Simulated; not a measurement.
# ThSi2 (AlB2 type): exact exchange against the cheap answer (a further series), part 2 of 3

How far do hybrid functionals move ThSi2 (AlB2 type) from its cheap description, and at what price?

DFT at several levels, plane waves, PAW. The steps go on from the part before.

**3. PBE0 form (fraction 0.2)**

Contents of input.yaml:

```yaml
crystal:
  lattice:
    - [4.1242634394, 0.0, 0.0]
    - [-2.0621317197, 3.5717169104, 0.0]
    - [0.0, 0.0, 4.14951726]
  atoms:
    - { symbol: Th, position: [0.0, 0.0, 0.0] }
    - { symbol: Si, position: [0.3333333333, 0.6666666667, 0.5] }
    - { symbol: Si, position: [0.6666666667, 0.3333333333, 0.5] }
basis:
  ecutwfc: 420
  ecutrho_ratio: 4
kpoints:
  mp_grid: { grid: [6, 6, 4] }
hamiltonian:
  xc: { exchange: pbe, correlation: pbe, exx: { coeff: 0.2 } }
scf:
  occupations: { method: gaussian, width: 0.05 }
  n_extra_bands: 10
output:
  forces: true
  stress: true
  eigenvalues: true
  populations: true
  hubbard: { sites: [{ species: Th, l: f }] }
  dos: { projected: true, de: 0.02 }
```

On the command line:

```console
$ dft run input.yaml --threads 4 --pin off --max-ram 6144MiB --backend cpu --events-out ev --progress --plain --runs-dir out
```

Output:

```text
Warning: output.stress: scf.convergence.dr2_threshold = 1e-7 eV (the SCF's general default) is looser than the 3e-10 eV advised for a printed stress (1e-10 eV for each atom of the cell: 3). What an SCF threshold leaves in a stress goes as its square root, and in the free energy as the threshold itself, and one threshold admits the most on a small cell: of the crystals measured, under no hybrid functional and no lock of the moments, on runs that ended without the residual-converged pass, on stresses that held no estimate of that error, the worst erred by over 100 MPa in a component at 1e-7 eV an atom and by under 5 at 1e-10. Set scf.convergence.dr2_threshold to 3e-10 eV or tighter. The threshold is an SCF's pass mark: one that does not reach it within its budget of iterations ends unconverged, or closes short of it on a stop that the run arms, and scf.convergence.dr2_threshold's page says what that costs each kind of run
Warning: output.stress: scf.exx.energy_threshold = 1e-6 eV is looser than the 3e-8 eV advised for a stress under a hybrid functional (1e-8 eV for each atom of the cell: 3). Every SCF of the exchange loop can meet its threshold on dr2 while the loop round them stops early: no threshold on dr2 bounds what that leaves in the stress. Set scf.exx.energy_threshold to 3e-8 eV or tighter. The threshold is the loop's pass mark: a loop that does not reach it within its budget of cycles ends unconverged, and scf.exx.energy_threshold's page has the law
Warning: RAYON_NUM_THREADS=4 ignored (pool sized by the plan → 4); use --threads N
Th: projections on atomic orbitals take those of the free atom [Xe 4f14 5d10] 5f0 6s2 6p6 6d2 7s2, of charge +0.00 (hamiltonian.pseudopotentials.projection_atoms); the dataset's partial waves leave at most 9.8e-5 of an orbital's norm unspanned inside its sphere
scf.n_extra_bands = 10 over 10 filled bands (N_el = 20.0): the run solves 20 bands
Engine: dft, x86_64-unknown-linux-gnu
Pseudopotentials: kind: paw
Pseudopotential: Th, paw, valence charge 12, recommended cutoff 420 eV (normal), Th.paw
Pseudopotential: Si, paw, valence charge 4, recommended cutoff 420 eV (normal), Si.paw
Functional definition: unnamed
  parameter a_1 = 0.2
  exchange = (1 - a_1)*pbe_x + a_1*exact_x
  correlation = pbe_c
Crystal: 3 atoms, lattice volume = 61.125 Å³
Basis set: ecut = 420 eV, 1177 PW (Γ), exchange–correlation on 60×60×60 points (8 copies of the dense FFT grid, shifted against one another)
Bands: 20, of which v1, the nominal top of the filled ones, is band 10 counted from 1 (9 counted from 0)
Symmetry: 24 space group operations
Space group: P6/mmm (ITA 191), of the structure as read, at distance tolerance 3.9e-5 Å
k-points: 21 of 144
Non-local potential: Th, projectors of the file, l = 0: 3, l = 1: 2, l = 2: 2, l = 3: 3
Non-local potential: Si, projectors of the file, l = 0: 2, l = 1: 2, l = 2: 2
PAW form: soft (Blöchl's): semilocal exchange-correlation on the pseudo side does not see the compensation charge
PAW frozen core: Th, regenerated for the run's functional, and the local potential with it (the file was generated under x = pbe(κ = 0.804, μ = 0.2195149727645171), c = pbe(β = 0.06672455060314922))
PAW frozen core: Si, regenerated for the run's functional, and the local potential with it (the file was generated under x = pbe(κ = 0.804, μ = 0.2195149727645171), c = pbe(β = 0.06672455060314922))
PAW one-centre angular grid: Th, 590 points (default); XC on 64 Gauss nodes
PAW one-centre angular grid: Si, 110 points (default); XC on 64 Gauss nodes
Initial density: superposition of atomic densities (neutral atoms: chi_scale 0, normalization atom), corrected by the library's trained network
Initial wavefunctions: pseudopotential atomic-orbital guess
Functional: x = pbe(κ = 0.804, μ = 0.2195149727645171), c = pbe(β = 0.06672455060314922), warm-up for x = 0.8 pbe(κ = 0.804, μ = 0.2195149727645171) + 0.2 exact, c = pbe(β = 0.06672455060314922)
SCF iter   1: F=—  HF=-14507.125146 eV  |F-HF|=—  |Δ(HF+E_count)|=         —  Δρ=4.12e-3  dr2=1.70e-2  ethr=1.77e-3  ⟨swp⟩=6.3  Hψ=2050  notcnv=0
preconditioner: auto → none  [insulator: Δε(μ)=0.106 eV  Ē_g=11.378 eV  σ=0.050 eV  W_gap=0.51  n_scr=8 (ndim 8)  ℏωp=20.2 eV  f_vac=0.000  D(μ)=1.06/eV (n_scr^D=8)]
iter 2 solved again at ethr=5.16e-6 eV; its pass at ethr=8.51e-5 eV (dr2=1.03e-3 eV) is discarded
SCF iter   2: F=—  HF=-14507.121356 eV  |F-HF|=—  |Δ(HF+E_count)|=   3.79e-3  Δρ=1.69e-3  dr2=1.04e-3  ethr=5.16e-6  ⟨swp⟩=3.0  Hψ=1910  notcnv=0  defer=5
SCF iter   3: F=—  HF=-14507.121315 eV  |F-HF|=—  |Δ(HF+E_count)|=   4.15e-5  Δρ=5.24e-4  dr2=7.69e-5  ethr=5.16e-6  ⟨swp⟩=2.4  Hψ=649  notcnv=0  defer=4
SCF iter   4: F=—  HF=-14507.121358 eV  |F-HF|=—  |Δ(HF+E_count)|=   4.31e-5  Δρ=9.81e-5  dr2=3.46e-6  ethr=3.84e-7  ⟨swp⟩=4.3  Hψ=913  notcnv=0  defer=4
SCF iter   5: F=—  HF=-14507.121359 eV  |F-HF|=—  |Δ(HF+E_count)|=   9.95e-7  Δρ=2.00e-5  dr2=2.59e-7  ethr=1.73e-8  ⟨swp⟩=4.0  Hψ=853  notcnv=0  defer=2
SCF iter   6: F=—  HF=-14507.121359 eV  |F-HF|=—  |Δ(HF+E_count)|=   6.06e-8  Δρ=4.01e-6  dr2=9.79e-9  ethr=1.29e-9  ⟨swp⟩=3.7  Hψ=763  notcnv=0  defer=2
SCF iter   7: F=-14507.121359 eV  HF=-14507.121359 eV  |F-HF|=6.91e-11  |Δ(HF+E_count)|=  9.48e-10  Δρ=8.30e-7  dr2=1.74e-10  ethr=4.89e-11  ⟨swp⟩=4.7  Hψ=1025  notcnv=0  defer=2
SCF 1 converged in 7 iterations: F = -14507.121359 eV  dr2 = 1.74e-10
Initial density: handed on by an earlier stage of this run
Initial wavefunctions: those handed on with the density
Functional: x = 0.8 pbe(κ = 0.804, μ = 0.2195149727645171) + 0.2 exact, c = pbe(β = 0.06672455060314922)
Frozen-core exchange: fock
iter 1 solved again at ethr=2.27e-4 eV; its pass at ethr=1.00e-1 eV (dr2=4.54e-2 eV) is discarded
SCF iter   1: F=—  HF=-14507.149582 eV  |F-HF|=—  |Δ(HF+E_count)|=         —  Δρ=7.29e-3  dr2=6.45e-2  ethr=2.27e-4  ⟨swp⟩=5.7  Hψ=2349  notcnv=0
eigensolver tolerance schedule calibrated: the retry pair's looser diagonalisation under-reported the residual by θ = 0.28 (0.11/decade); ethr = c·dr2/N_el runs at the constant in force after the calibration composes with the one it found (an armed cap, an earlier calibration), c = 8.9e-2
preconditioner: auto → none  [insulator: Δε(μ)=0.308 eV  Ē_g=13.593 eV  σ=0.050 eV  W_gap=0.50  n_scr=8 (ndim 8)  ℏωp=20.2 eV  f_vac=0.000  D(μ)=0.94/eV (n_scr^D=2)]
[... 5 lines left out ...]
SCF 2 converged in 6 iterations: F = -14507.123795 eV  dr2 = 1.26e-8
hybrid outer 1: dexx = +6.910e-3 eV, tail = 1.89e-3 eV
Frozen-core exchange: fock
[... 1 line left out ...]
preconditioner: auto → none  [insulator: Δε(μ)=0.311 eV  Ē_g=13.460 eV  σ=0.050 eV  W_gap=0.50  n_scr=8 (ndim 8)  ℏωp=20.2 eV  f_vac=0.000  D(μ)=0.94/eV (n_scr^D=2)]
SCF iter   2: F=—  HF=-14507.131565 eV  |F-HF|=—  |Δ(HF+E_count)|=   1.20e-4  Δρ=7.00e-5  dr2=1.77e-5  ethr=1.66e-6  ⟨swp⟩=3.4  Hψ=849  notcnv=0
SCF iter   3: F=—  HF=-14507.131567 eV  |F-HF|=—  |Δ(HF+E_count)|=   2.40e-6  Δρ=2.02e-5  dr2=1.62e-5  ethr=9.47e-9  ⟨swp⟩=4.5  Hψ=1375  notcnv=0  defer=1
SCF iter   4: F=—  HF=-14507.131567 eV  |F-HF|=—  |Δ(HF+E_count)|=   1.76e-7  Δρ=5.73e-6  dr2=1.57e-5  ethr=2.77e-9  ⟨swp⟩=3.1  Hψ=750  notcnv=0  defer=1
SCF iter   5: F=-14507.131715 eV  HF=-14507.131719 eV  |F-HF|=3.37e-6  |Δ(HF+E_count)|=   1.52e-4  Δρ=7.02e-5  dr2=5.11e-6  ethr=1.24e-10  ⟨swp⟩=7.0  Hψ=2046  notcnv=0  defer=3
SCF 3 stopped early in 5 iterations: F = -14507.131715 eV  dr2 = 5.11e-6
hybrid outer 2: dexx = +1.769e-4 eV, tail = 3.08e-5 eV, Δε = 2.46e-2 eV (about 1.98e-3 eV left of the loop's levels)
Frozen-core exchange: fock
SCF iter   1: F=—  HF=-14507.131583 eV  |F-HF|=—  |Δ(HF+E_count)|=         —  Δρ=3.01e-5  dr2=6.73e-6  ethr=2.78e-7  ⟨swp⟩=5.5  Hψ=1048  notcnv=0
preconditioner: auto → none  [insulator: Δε(μ)=0.311 eV  Ē_g=13.450 eV  σ=0.050 eV  W_gap=0.50  n_scr=8 (ndim 8)  ℏωp=20.2 eV  f_vac=0.000  D(μ)=0.94/eV (n_scr^D=2)]
SCF iter   2: F=—  HF=-14507.131582 eV  |F-HF|=—  |Δ(HF+E_count)|=   6.25e-8  Δρ=1.26e-5  dr2=6.41e-6  ethr=1.92e-9  ⟨swp⟩=3.9  Hψ=837  notcnv=0
SCF iter   3: F=—  HF=-14507.131719 eV  |F-HF|=—  |Δ(HF+E_count)|=   1.37e-4  Δρ=2.56e-5  dr2=2.88e-7  ethr=2.45e-10  ⟨swp⟩=5.3  Hψ=1352  notcnv=0  defer=2
SCF iter   4: F=—  HF=-14507.131719 eV  |F-HF|=—  |Δ(HF+E_count)|=   8.70e-8  Δρ=3.69e-6  dr2=7.16e-8  ethr=2.45e-10  ⟨swp⟩=3.1  Hψ=802  notcnv=0
SCF iter   5: F=—  HF=-14507.131719 eV  |F-HF|=—  |Δ(HF+E_count)|=  8.35e-10  Δρ=1.03e-6  dr2=6.71e-8  ethr=2.43e-11  ⟨swp⟩=3.6  Hψ=930  notcnv=0
SCF iter   6: F=-14507.131720 eV  HF=-14507.131720 eV  |F-HF|=3.33e-9  |Δ(HF+E_count)|=   5.04e-7  Δρ=4.78e-6  dr2=9.65e-9  ethr=3.73e-12  ⟨swp⟩=5.8  Hψ=1368  notcnv=0  defer=6
SCF 4 converged in 6 iterations: F = -14507.131720 eV  dr2 = 9.65e-9
  Residual-converged pass: ⟨swp⟩=2.3  Hψ=604  notcnv=0  max |occ|·‖R‖ = 2.3e-6 eV (tolerance 2.4e-6 eV)  dr2=9.65e-9  dr2_onsite=8.63e-10  max |Δocc| = 4.3e-26
hybrid outer 3: dexx = +2.186e-7 eV, tail = 5.89e-8 eV, Δε = 3.32e-3 eV (about 2.74e-4 eV left of the loop's levels)
hybrid SCF converged: 3 outer / 17 inner (+7 warm-up), last move |dexx| = 2.19e-7 eV, tail = 5.89e-8 eV
Stability not checked: this state was not tested for a lower state beside it, because the functional holds exact exchange (a hybrid, or Hartree-Fock), whose exchange loop this test does not read (fock_operator; see scf.lower_state_search)
Free energy (F): -14507.131720 eV
Frozen-core exchange: fock
Harris-Foulkes:  -14507.131720 eV  (|F-HF|=3.33e-9)
Internal energy: -14507.130544 eV  (E = F + TS)
E sigma→0 (E₀):  -14507.131132 eV
Entropy (-TS):   -0.001175 eV (-0.392 meV/atom)
Fermi energy:    13.277059 eV
--- Per-component energies (eV) ---
  E_band       = 2.262676
  E_kinetic    = 309.001283
  E_local      = -350.529155  (includes V_loc(G=0)·N_el)
  E_nonlocal   = 205.820626
  E_hartree    = 92.736156
  E_xc         = -409.404766
  E_vxc        = -225.563517  (∫ρ·V_xc dr)
  E_exx        = -33.356666  (= α·E_x^exact, valence–valence)
  E_paw        = -13131.636295  (= ΣΔE_a)
  E_vpaw       = -55.225919  (= ΣTr[D̂ρ^β])
  E_aug_tail   = 0.000012  (compensation charges beyond the density's cutoff)
  E_ewald      = -1189.463150
  E_core_change = -0.298588  (= ΣΔE_core)
  E_smearing   = -0.001175  (= −TS)
  E_closure    = 0.000000  (closes the sum)
  Σ components = -14507.131720   (vs F -14507.131720, Δ=0.00e0)
--- Forces (eV/Å), atoms counted from 1 ---
  atom   1  Th    -0.00000000     0.00000000     0.00000000
  atom   2  Si    -0.00000000     0.00000000     0.00000000
  atom   3  Si     0.00000000    -0.00000000     0.00000000
  max |Σ_I F_I| component: 3.70e-17 eV/Å
--- Stress (GPa, compression-positive) ---
       -1.306378       0.000000       0.000000
       -0.000000      -1.306378      -0.000000
        0.000000      -0.000000      -1.405997
  P = ⅓ Tr σ = -1.3396 GPa (-13.396 kbar)
--- Band table (eV; the first three rows and the last of 21) ---
  k-point 0: bands = ["-28.8395", "-5.8637", "-5.6684", "-5.6684", "-0.1329", "9.0692", "9.0692", "10.5601", "10.5735", "10.9415", "14.0206", "14.0206", "16.0620", "16.0620", "16.6055", "16.6055", "17.5831", "17.6815", "17.7628", "17.7628"]
  k-point 1: bands = ["-28.8310", "-6.2984", "-5.6350", "-5.6350", "0.8147", "7.9433", "9.3838", "9.3838", "11.4918", "12.3266", "12.3266", "12.9187", "14.8265", "14.8265", "15.7733", "17.1506", "17.1506", "17.5881", "17.8396", "17.8396"]
  k-point 2: bands = ["-28.8232", "-6.6660", "-5.6020", "-5.6020", "1.9495", "6.2680", "9.8145", "9.8145", "11.4430", "11.4430", "12.7045", "13.7570", "13.7570", "13.8144", "15.5968", "16.9944", "17.2756", "17.2756", "17.5936", "17.8570"]
  k-point 20: bands = ["-28.7874", "-6.2344", "-6.1071", "-6.1071", "2.9281", "2.9281", "8.5126", "10.1651", "10.1651", "14.7152", "15.2864", "15.2864", "16.2799", "16.8556", "16.8556", "17.2260", "17.7701", "18.4100", "18.4100", "19.0200"]
--- Löwdin populations: 3 sites ---
  site symbol       q [e]
     0     Th     11.8474
     1     Si      3.9892
     2     Si      3.9892
  spilling = 0.008706 (of n_electrons = 20.000000)
--- Occupation matrices: 1 shell (Löwdin-built; ε = 2.00e-2, provisional) ---
  Th0 f_5F: site group D6h (6/mmm)
  Th0 f_5F -      Tr n = 0.2766  λ = 0.012 0.025 0.025 0.045 0.047 0.061 0.061  [7× z3 0.14 E1u(0.29)]
  Tr n, λ and their labels are of the run-group-symmetrised matrices; stabiliser: 48 of 48 elements of G0×{1,Θ} (closed), max defect 2.4e-16 at τ = 4.2e-3
```

Run time: 20 s. Hardware: 4 threads of AMD EPYC 9R14 (Zen 4), shared host; peak memory 1.5 GiB.

Result: volume 20.375 Å³/atom, pressure -1.34 GPa, metallic.

States per cell in windows of 1 eV (zero at the Fermi level), total and by projection:

```
from  to  total  Th 5f  Si 3p  Th 6d
  -7  -6   0.39   0.01   0.20   0.06
  -6  -5   1.42   0.03   1.00   0.20
  -5  -4   1.17   0.03   0.83   0.19
  -4  -3   1.59   0.03   0.96   0.47
  -3  -2   1.68   0.06   0.67   0.83
  -2  -1   0.48   0.06   0.16   0.17
  -1   0   1.62   0.29   0.56   0.46
   0   1   1.09   0.27   0.29   0.33
   1   2   1.78   0.58   0.29   0.59
   2   3   2.93   1.64   0.27   0.58
   3   4   6.52   5.12   0.20   0.79
```

Below -7 eV the file holds 1.6 more states, down to its end at -10 eV.

[end of part 2 of 3]
